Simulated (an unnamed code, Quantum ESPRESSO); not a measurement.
# Ballistic transmission: C6 chain between two Pb chains, part 2 of 4

How well does the junction conduct in the ballistic limit? It is: C6 chain between two Pb chains.

Quantum ESPRESSO 7.5; plane-wave DFT, LDA, GBRV ultrasoft pseudopotentials; cross-check by the unnamed code with PAW datasets.

So far. Step 2 (Self-consistent run): The run needed 19 iterations to bring the estimated error under 1e-07 Ry; the largest force on any atom, held or free, is 2.41 eV/Å.

**3. Transmission with pwcond.x**

Level of this step: transmission by pwcond, lead and junction from one cell; plane-wave DFT, LDA, GBRV ultrasoft pseudopotentials (Quantum ESPRESSO).

prefixt takes both regions from one run: the lead from 0 to bdl, the scattering region from bdl to bds (units of alat). ikind = 1 puts the same lead on both sides. The program's T_tot counts both spins in a run without spin; the tables below give T per spin.

Contents of cond.in:

```
&inputcond
  outdir = './out'
  prefixt = 'scf'
  tran_file = 'cond.dat'
  bdl = 0.7733333333
  bds = 4.8813866667
  ikind = 1
  ewind = 4.0
  epsproj = 1e-05
  nz1 = 7
  energy0 = 2.0
  denergy = -0.1
/
1
  0.00000000 0.00000000 1.00000000
41
```

Command:

```
> OMP_NUM_THREADS=1 mpirun -n 4 pwcond.x -in cond.in > cond.out
```

The program printed:

```text
[banner, memory and clock lines left out]
Program PWCOND v.7.5 starts

          URL

     ./out/scf.save/

     IMPORTANT: XC functional enforced from input :
     Exchange-correlation= PZ
                           (   1   1   0   0   0   0   0)
     Any further DFT definition will be discarded
     Please, verify this is what you really want

     Check: negative core charge=   -0.000002

     negative rho (up, down):  1.676E-01 0.000E+00
     Reading collected, re-writing distributed wavefunctions

===== INPUT FILE containing all the regions =====

     GEOMETRY:

     lattice parameter (alat)  =      14.1729  a.u.
     the volume                =   13897.0814 (a.u.)^3
     the cross section         =     200.8724 (a.u.)^2
     l of the unit cell        =       4.8814 (alat)
     number of atoms/cell      =           16
     number of atomic types    =            2

     crystal axes: (cart. coord. in units of alat)
               a(1) = (  1.0000  0.0000  0.0000 )
               a(2) = (  0.0000  1.0000  0.0000 )
               a(3) = (  0.0000  0.0000  4.8814 )

   Cartesian axes

     site n.     atom                  positions (alat units)
          1        Pb     tau(  1)=(  0.5000  0.5000  4.8814  )
          2        Pb     tau(  2)=(  0.5000  0.5000  0.3867  )
          3        Pb     tau(  3)=(  0.5000  0.5000  0.7733  )
          4        Pb     tau(  4)=(  0.5000  0.5000  1.1600  )
          5        Pb     tau(  5)=(  0.5000  0.5000  1.5467  )
          6        C      tau(  6)=(  0.5000  0.5000  1.8227  )
          7        C      tau(  7)=(  0.5000  0.5000  1.9867  )
          8        C      tau(  8)=(  0.5000  0.5000  2.1654  )
          9        C      tau(  9)=(  0.5000  0.5000  2.3294  )
         10        C      tau( 10)=(  0.5000  0.5000  2.5080  )
         11        C      tau( 11)=(  0.5000  0.5000  2.6720  )
         12        Pb     tau( 12)=(  0.5000  0.5000  2.9481  )
         13        Pb     tau( 13)=(  0.5000  0.5000  3.3347  )
         14        Pb     tau( 14)=(  0.5000  0.5000  3.7214  )
         15        Pb     tau( 15)=(  0.5000  0.5000  4.1081  )
         16        Pb     tau( 16)=(  0.5000  0.5000  4.4947  )

     nr1s                      =           54
     nr2s                      =           54
     nr3s                      =          270
     nr1sx                     =           54
     nr2sx                     =           54
     nr3sx                     =          270
     nr1                       =           60
     nr2                       =           60
     nr3                       =          288
     nr1x                      =           60
     nr2x                      =           60
     nr3x                      =          288

 _______________________________
  Radii of nonlocal spheres:

     type       ibeta     ang. mom.          radius (alat units)
       Pb         1         0                    0.1640
       Pb         2         0                    0.1640
       Pb         3         1                    0.1640
       Pb         4         1                    0.1640
       Pb         5         2                    0.1640
       Pb         6         2                    0.1640
       C          1         0                    0.0930
       C          2         0                    0.0930
       C          3         1                    0.0930
       C          4         1                    0.0930
----- General information -----

--- T calc. with identical leads (ikind=1) ---

     nrx                       =           54
     nry                       =           54
     nz1                       =            7

     energy0               =         2.0E+00
     denergy               =        -1.0E-01
     nenergy               =         41
     ecut2d                =         3.4E+01
     ewind                 =         4.0E+00
     epsproj               =         1.0E-05

     number of k_|| points=    1
                       cryst. coord.
        k(    1) = (   0.0000000   0.0000000), wk =   1.0000000
----- Information about left/right lead -----

     nocros                   =           18
     noins                    =           18
     norb                     =           54
     norbf                    =          210
     nrz                      =           43

      iorb      type   ibeta   ang. mom.   m       position (alat)
        1        1       1        0        1   taunew(   1)=(  0.5000  0.5000  0.0000)
        2        1       2        0        1   taunew(   2)=(  0.5000  0.5000  0.0000)
        3        1       3        1        1   taunew(   3)=(  0.5000  0.5000  0.0000)
        4        1       3        1        2   taunew(   4)=(  0.5000  0.5000  0.0000)
        5        1       3        1        3   taunew(   5)=(  0.5000  0.5000  0.0000)
        6        1       4        1        1   taunew(   6)=(  0.5000  0.5000  0.0000)
        7        1       4        1        2   taunew(   7)=(  0.5000  0.5000  0.0000)
        8        1       4        1        3   taunew(   8)=(  0.5000  0.5000  0.0000)
        9        1       5        2        1   taunew(   9)=(  0.5000  0.5000  0.0000)
       10        1       5        2        2   taunew(  10)=(  0.5000  0.5000  0.0000)
       11        1       5        2        3   taunew(  11)=(  0.5000  0.5000  0.0000)
       12        1       5        2        4   taunew(  12)=(  0.5000  0.5000  0.0000)
       13        1       5        2        5   taunew(  13)=(  0.5000  0.5000  0.0000)
       14        1       6        2        1   taunew(  14)=(  0.5000  0.5000  0.0000)
       15        1       6        2        2   taunew(  15)=(  0.5000  0.5000  0.0000)
       16        1       6        2        3   taunew(  16)=(  0.5000  0.5000  0.0000)
       17        1       6        2        4   taunew(  17)=(  0.5000  0.5000  0.0000)
       18        1       6        2        5   taunew(  18)=(  0.5000  0.5000  0.0000)
       19        1       1        0        1   taunew(  19)=(  0.5000  0.5000  0.3867)
       20        1       2        0        1   taunew(  20)=(  0.5000  0.5000  0.3867)
       21        1       3        1        1   taunew(  21)=(  0.5000  0.5000  0.3867)
       22        1       3        1        2   taunew(  22)=(  0.5000  0.5000  0.3867)
       23        1       3        1        3   taunew(  23)=(  0.5000  0.5000  0.3867)
       24        1       4        1        1   taunew(  24)=(  0.5000  0.5000  0.3867)
       25        1       4        1        2   taunew(  25)=(  0.5000  0.5000  0.3867)
       26        1       4        1        3   taunew(  26)=(  0.5000  0.5000  0.3867)
       27        1       5        2        1   taunew(  27)=(  0.5000  0.5000  0.3867)
[...]
198        1       4        1        1   taunew( 198)=(  0.5000  0.5000  4.1081)
      199        1       4        1        2   taunew( 199)=(  0.5000  0.5000  4.1081)
      200        1       4        1        3   taunew( 200)=(  0.5000  0.5000  4.1081)
      201        1       5        2        1   taunew( 201)=(  0.5000  0.5000  4.1081)
      202        1       5        2        2   taunew( 202)=(  0.5000  0.5000  4.1081)
      203        1       5        2        3   taunew( 203)=(  0.5000  0.5000  4.1081)
      204        1       5        2        4   taunew( 204)=(  0.5000  0.5000  4.1081)
      205        1       5        2        5   taunew( 205)=(  0.5000  0.5000  4.1081)
      206        1       6        2        1   taunew( 206)=(  0.5000  0.5000  4.1081)
      207        1       6        2        2   taunew( 207)=(  0.5000  0.5000  4.1081)
      208        1       6        2        3   taunew( 208)=(  0.5000  0.5000  4.1081)
      209        1       6        2        4   taunew( 209)=(  0.5000  0.5000  4.1081)
      210        1       6        2        5   taunew( 210)=(  0.5000  0.5000  4.1081)
 ngper, shell number =          545          70
 ngper, n2d =          545         158
---  E-Ef =    2.0000000  k =    0.0000000   0.0000000
---  ie =          1  ik =          1
 Nchannels of the left tip =            3
 Right moving states:
   k1(2pi/a)   k2(2pi/a)   E-Ef (eV)
  -0.2362202   0.0000012   2.0000000
  -0.2362202   0.0000012   2.0000000
   0.4119340   0.0000131   2.0000000
 Left moving states:
   k1(2pi/a)   k2(2pi/a)   E-Ef (eV)
   0.2362202   0.0000012   2.0000000
   0.2362202   0.0000012   2.0000000
  -0.4119340   0.0000131   2.0000000

 to transmit
 Band j to band i transmissions and reflections:
    j         i     |T_ij|^2    |R_ij|^2

    1 -->     1     0.74180     0.00049
    1 -->     2     0.00000     0.25772
    1 -->     3     0.00000     0.00000
   Total T_j, R_j =    0.74180  0.25820

    2 -->     1     0.00000     0.25774
    2 -->     2     0.74177     0.00049
    2 -->     3     0.00000     0.00000
   Total T_j, R_j =    0.74177  0.25823

    3 -->     1     0.00000     0.00000
    3 -->     2     0.00000     0.00000
    3 -->     3     0.00001     0.99999
   Total T_j, R_j =    0.00001  0.99999

E-Ef(ev), T(x2 spins) =    2.0000000   2.9671488
---  E-Ef =    1.9000000  k =    0.0000000   0.0000000
---  ie =          2  ik =          1
 Nchannels of the left tip =            3
 Right moving states:
   k1(2pi/a)   k2(2pi/a)   E-Ef (eV)
  -0.2544687   0.0000012   1.9000000
  -0.2544687   0.0000012   1.9000000
   0.4052647   0.0000131   1.9000000
 Left moving states:
   k1(2pi/a)   k2(2pi/a)   E-Ef (eV)
   0.2544500   0.0000012   1.9000000
   0.2544500   0.0000012   1.9000000
  -0.4052647   0.0000131   1.9000000

 to transmit
 Band j to band i transmissions and reflections:
    j         i     |T_ij|^2    |R_ij|^2

    1 -->     1     0.74040     0.00077
    1 -->     2     0.00000     0.25883
    1 -->     3     0.00000     0.00000
   Total T_j, R_j =    0.74040  0.25960

    2 -->     1     0.00000     0.25885
    2 -->     2     0.74039     0.00077
    2 -->     3     0.00000     0.00000
   Total T_j, R_j =    0.74039  0.25961

    3 -->     1     0.00000     0.00000
    3 -->     2     0.00000     0.00000
    3 -->     3     0.00001     0.99999
   Total T_j, R_j =    0.00001  0.99999

E-Ef(ev), T(x2 spins) =    1.9000000   2.9615952
---  E-Ef =    1.8000000  k =    0.0000000   0.0000000
---  ie =          3  ik =          1
 Nchannels of the left tip =            3
 Right moving states:
   k1(2pi/a)   k2(2pi/a)   E-Ef (eV)
  -0.2725130   0.0000013   1.8000000
  -0.2725130   0.0000013   1.8000000
   0.3985711   0.0000132   1.8000000
 Left moving states:
   k1(2pi/a)   k2(2pi/a)   E-Ef (eV)
   0.2724946   0.0000013   1.8000000
   0.2724946   0.0000013   1.8000000
  -0.3985711   0.0000132   1.8000000

 to transmit
 Band j to band i transmissions and reflections:
    j         i     |T_ij|^2    |R_ij|^2

    1 -->     1     0.73693     0.00115
    1 -->     2     0.00000     0.26192
    1 -->     3     0.00000     0.00000
   Total T_j, R_j =    0.73693  0.26307

    2 -->     1     0.00000     0.26194
    2 -->     2     0.73691     0.00115
    2 -->     3     0.00000     0.00000
   Total T_j, R_j =    0.73691  0.26309

    3 -->     1     0.00000     0.00000
    3 -->     2     0.00000     0.00000
    3 -->     3     0.00001     0.99999
   Total T_j, R_j =    0.00001  0.99999

E-Ef(ev), T(x2 spins) =    1.8000000   2.9476853
[... further energies and points left out ...]
---  E-Ef =   -1.8000000  k =    0.0000000   0.0000000
---  ie =         39  ik =          1
 Nchannels of the left tip =            1
 Right moving states:
   k1(2pi/a)   k2(2pi/a)   E-Ef (eV)
   0.1134717   0.0000145  -1.8000000
 Left moving states:
   k1(2pi/a)   k2(2pi/a)   E-Ef (eV)
  -0.1134717   0.0000145  -1.8000000

 to transmit
 Band j to band i transmissions and reflections:
    j         i     |T_ij|^2    |R_ij|^2

    1 -->     1     0.00000     1.00000
   Total T_j, R_j =    0.00000  1.00000

E-Ef(ev), T(x2 spins) =   -1.8000000   0.0000073
---  E-Ef =   -1.9000000  k =    0.0000000   0.0000000
---  ie =         40  ik =          1
 Nchannels of the left tip =            1
 Right moving states:
   k1(2pi/a)   k2(2pi/a)   E-Ef (eV)
   0.1014103   0.0000146  -1.9000000
 Left moving states:
   k1(2pi/a)   k2(2pi/a)   E-Ef (eV)
  -0.1014103   0.0000146  -1.9000000

 to transmit
 Band j to band i transmissions and reflections:
    j         i     |T_ij|^2    |R_ij|^2

    1 -->     1     0.00000     1.00000
   Total T_j, R_j =    0.00000  1.00000

E-Ef(ev), T(x2 spins) =   -1.9000000   0.0000067
---  E-Ef =   -2.0000000  k =    0.0000000   0.0000000
---  ie =         41  ik =          1
 Nchannels of the left tip =            1
 Right moving states:
   k1(2pi/a)   k2(2pi/a)   E-Ef (eV)
   0.0882245   0.0000146  -2.0000000
 Left moving states:
   k1(2pi/a)   k2(2pi/a)   E-Ef (eV)
  -0.0882245   0.0000146  -2.0000000

 to transmit
 Band j to band i transmissions and reflections:
    j         i     |T_ij|^2    |R_ij|^2

    1 -->     1     0.00000     1.00000
   Total T_j, R_j =    0.00000  1.00000

E-Ef(ev), T(x2 spins) =   -2.0000000   0.0000059
   T_tot     2.00000      0.29671E+01
   T_tot     1.90000      0.29616E+01
   T_tot     1.80000      0.29477E+01
   T_tot     1.70000      0.29311E+01
   T_tot     1.60000      0.29152E+01
   T_tot     1.50000      0.28997E+01
   T_tot     1.40000      0.28817E+01
   T_tot     1.30000      0.28568E+01
   T_tot     1.20000      0.28220E+01
   T_tot     1.10000      0.27786E+01
   T_tot     1.00000      0.27328E+01
   T_tot     0.90000      0.26947E+01
   T_tot     0.80000      0.26752E+01
   T_tot     0.70000      0.26854E+01
   T_tot     0.60000      0.28017E+01
   T_tot     0.50000      0.26805E+01
   T_tot     0.40000      0.27265E+01
   T_tot     0.30000      0.27255E+01
   T_tot     0.20000      0.26702E+01
   T_tot     0.10000      0.25617E+01
   T_tot    -0.00000      0.24150E+01
   T_tot    -0.10000      0.22430E+01
   T_tot    -0.20000      0.20371E+01
   T_tot    -0.30000      0.17650E+01
   T_tot    -0.40000      0.14036E+01
   T_tot    -0.50000      0.97728E+00
   T_tot    -0.60000      0.49503E+00
   T_tot    -0.70000      0.99317E-05
   T_tot    -0.80000      0.97652E-05
   T_tot    -0.90000      0.95985E-05
   T_tot    -1.00000      0.94312E-05
   T_tot    -1.10000      0.92616E-05
   T_tot    -1.20000      0.90862E-05
   T_tot    -1.30000      0.88994E-05
   T_tot    -1.40000      0.86927E-05
   T_tot    -1.50000      0.84539E-05
   T_tot    -1.60000      0.81657E-05
   T_tot    -1.70000      0.78041E-05
   T_tot    -1.80000      0.73361E-05
   T_tot    -1.90000      0.67164E-05
   T_tot    -2.00000      0.58827E-05

Note: The following floating-point exceptions are signalling: IEEE_UNDERFLOW_FLAG
Note: The following floating-point exceptions are signalling: IEEE_UNDERFLOW_FLAG
Note: The following floating-point exceptions are signalling: IEEE_UNDERFLOW_FLAG
Note: The following floating-point exceptions are signalling: IEEE_UNDERFLOW_FLAG
```

Read from the output:

```
lead channels at the Fermi level, one spin : 3
transmission at the Fermi level, one spin  : 1.208
conductance                                : 1.208 G₀
```

Per spin. Open channels against energy, zero at the Fermi level:

| energy (eV) | open channels |
| --- | --- |
| -2.00 | 1 |
| -1.80 | 1 |
| -1.60 | 1 |
| -1.40 | 1 |
| -1.20 | 1 |
| -1.00 | 1 |
| -0.90 | 1 |
| -0.70 | 1 |
| -0.50 | 3 |
| -0.30 | 3 |
| -0.10 | 3 |
| 0.00 | 3 |
| 0.10 | 3 |
| 0.30 | 3 |
| 0.50 | 3 |
| 0.70 | 3 |
| 0.90 | 3 |
| 1.00 | 3 |
| 1.20 | 3 |
| 1.40 | 3 |
| 1.60 | 3 |
| 1.80 | 3 |
| 2.00 | 3 |

Per spin. The transmission by energy, zero at the Fermi level:

| energy (eV) | transmission |
| --- | --- |
| -2.00 | 2.9e-6 |
| -1.90 | 3.4e-6 |
| -1.70 | 3.9e-6 |
| -1.60 | 4.1e-6 |
| -1.40 | 4.3e-6 |
| -1.30 | 4.4e-6 |
| -1.20 | 4.5e-6 |
| -1.00 | 4.7e-6 |
| -0.90 | 4.8e-6 |
| -0.80 | 4.9e-6 |
| -0.60 | 0.248 |
| -0.50 | 0.489 |
| -0.30 | 0.882 |
| -0.20 | 1.02 |
| -0.10 | 1.12 |
| 0.00 | 1.21 |
| 0.10 | 1.28 |
| 0.20 | 1.34 |
| 0.30 | 1.36 |
| 0.50 | 1.34 |
| 0.60 | 1.40 |
| 0.80 | 1.34 |
| 0.90 | 1.35 |
| 1.00 | 1.37 |
| 1.20 | 1.41 |
| 1.30 | 1.43 |
| 1.40 | 1.44 |
| 1.60 | 1.46 |
| 1.70 | 1.47 |
| 1.90 | 1.48 |
| 2.00 | 1.48 |

At no point does T exceed the number of channels.

[end of part 2 of 4]

[Logs are printed without paths, hosts, clocks, repeated set-up lines and the standing remarks that a program may print on its own settings, such as how far it seeks lower states.]

[Hosts, paths, dates, database ids (printed as entryN), source tags and the programs' standing remarks are cut or masked in the printed files.]

[Maps of the electrostatic potential energy from the unnamed code leave out the sawtooth potential of an applied field or a dipole correction, so their vacuum need not be flat; planar profiles and work functions include it.]
